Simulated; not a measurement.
## What DFT gives for Cu2O

```
Cu O
1.0
     2.41146    1.71841   -0.01218
     2.37604   -1.67073    0.01317
     0.78604    0.04474   -5.03004
Cu O
2 1
Cartesian
  2.0041 0.8572 -4.9299
  1.5181 -0.5808 -2.5185
  2.9997 -0.0800 -3.6945
```

Level: PBE, collinear spin; 420 eV; 6×7×4 Γ-centred mesh; tetrahedron occupations; fixed geometry.

The state carries no moments; the state need not be the lowest.

Question: What do density and ELF say about some of the short contacts?

Answer: Cu–O at 1.84 Å: least valence density 0.84 e/Å³ and ELF 0.22 there. Both are smooth PAW fields, read partly inside the augmentation spheres.

Question: Metal or insulator?

Answer: It is a metal, with about 1.9 states/eV a cell as the mean within 0.25 eV of the Fermi level, mostly Cu d (57 %) and O p (35 %).

Question: Is the cell too large or too small?

Answer: The pressure is -1.8 GPa (compression positive), so with the atoms held at these fractions the cell would first shrink; the forces are large, so a full relaxation may end otherwise. The principal stresses -5.1, -1.7, 1.6 GPa differ, so its shape would change too.

Question: Is it stable against the elements?

Answer: 0.07 eV an atom against the elements' usual phases (free molecules for gases, crystals otherwise, with no correction for O₂ or N₂), so at this geometry it isn't bound against them. Relaxing would lower it.

Question: How is the charge shared?

Answer: Bader charges in e: Cu +0.53, O -1.06. In the mean Cu gives up most and O takes most.

Question: Which atom feels the largest force, and which way?

Answer: The largest is on Cu1: 1.68 eV/Å, components (-0.55, 0.36, -1.54). It makes 155° with the line to a nearest neighbour, O3 at 1.84 Å, pointing away from it.

Origin: a cell with a point defect, so it need not be a known compound. Caveats: empty levels are not fully converged; the k mesh is coarse if the cell is a metal; atoms or cell far from equilibrium; forces and stress under tetrahedra may miss the slope of the energy.

Cost: the run behind this (3 atoms in its input) took 89 s of wall time on one thread (processor not recorded). The program was a development build.
